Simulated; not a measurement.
# As: the change of energy above lowest point and pressure with volume per atom

Equation of state of a cubic crystal from periodic Kohn-Sham density functional theory without spin; pressure of the converged LAPW basis. The results are calculated, by a development build.

Cell of the first row (space group Fd-3m, No. 227):
```
CELL_PARAMETERS angstrom
0.00000 2.97240 2.97240
2.97240 0.00000 2.97240
2.97240 2.97240 0.00000
ATOMIC_POSITIONS crystal
As 0.00000 0.00000 0.00000
As 0.25000 0.25000 0.25000
```

Settings of every row: formula As; structure type diamond; functional r2SCAN; spin treatment none; k mesh 10x10x10; occupation method fermi-dirac; occupation width 0.1 eV; datasets all-electron LAPW; dirac inner shells no; nucleus point.

Limits: a cubic model structure, not a phase known at ambient conditions.

| row | volume per atom (Å³) | energy above lowest point (meV/atom) | pressure (GPa) |
| --- | --- | --- | --- |
| 1 | 26.261 | 14.88 | 3.206 |
| 2 | 27.117 | 2.81 | 1.353 |
| 3 | 27.974 | 0 | -0.259 |
| 4 | 28.83 | ? | ? |
| 5 | 29.686 | 17.43 | -2.876 |

Question: what energy above lowest point and pressure should row 4 give?

Worked fit of energy above lowest point. Take u = (V_r/V)^(2/3) − 1 with V_r = 27.546 Å³ an atom, which is twice the finite (Eulerian) strain; such expansions in the strain, on which the Birch-Murnaghan equation of state is built, carry the rest volume and the bulk modulus. The shown rows have u = 0.03236, 0.01052, -0.01023, -0.04866. Least squares give energy above lowest point = 0.317 + 130.04 × u + 9897.9 × u² meV/atom; a straight line predicts inner rows, each left out in turn, worse (root mean square 10 against 0.059 meV/atom). The rows lie off it by -0.01, 0.03, -0.02, 0.00. Its lowest point lies at u = -0.0066, or V = 27.82 Å³ an atom, and the curvature there gives the bulk modulus at fixed shape and fractions, B = (4/9)(1 + u)² E″(u)/V = 50 GPa. The withheld row has u = -0.02992, so the fit gives 0.317 + 130.04 × (-0.02992) + 9897.9 × (-0.02992)² = 5.29 meV/atom.

The calculation gave 5.22 meV/atom. The fit lies 0.07 meV/atom (1.3 % of the value, 0.4 % of the column's range) above it; its largest miss of a shown row is 0.03 meV/atom.

Worked fit of pressure. Take u = (V_r/V)^(2/3) − 1 with V_r = 27.546 Å³ an atom, which is twice the finite (Eulerian) strain; such expansions in the strain, on which the Birch-Murnaghan equation of state is built, carry the rest volume and the bulk modulus. The shown rows have u = 0.03236, 0.01052, -0.01023, -0.04866. Least squares give pressure = 0.5182 + 77.736 × u + 164.13 × u² GPa; a straight line predicts inner rows, each left out in turn, worse (root mean square 0.17 against 0.0023 GPa). The rows lie off it by 0.000, -0.001, 0.001, 0.000. The pressure vanishes at u = -0.0068, or V = 27.83 Å³ an atom, and there the bulk modulus at fixed shape and fractions is B = −V dP/dV = (2/3)(1 + u) dP/du = 50 GPa. The withheld row has u = -0.02992, so the fit gives 0.5182 + 77.736 × (-0.02992) + 164.13 × (-0.02992)² = -1.661 GPa.

The calculation gave -1.661 GPa. The fit meets it to the printed digit.
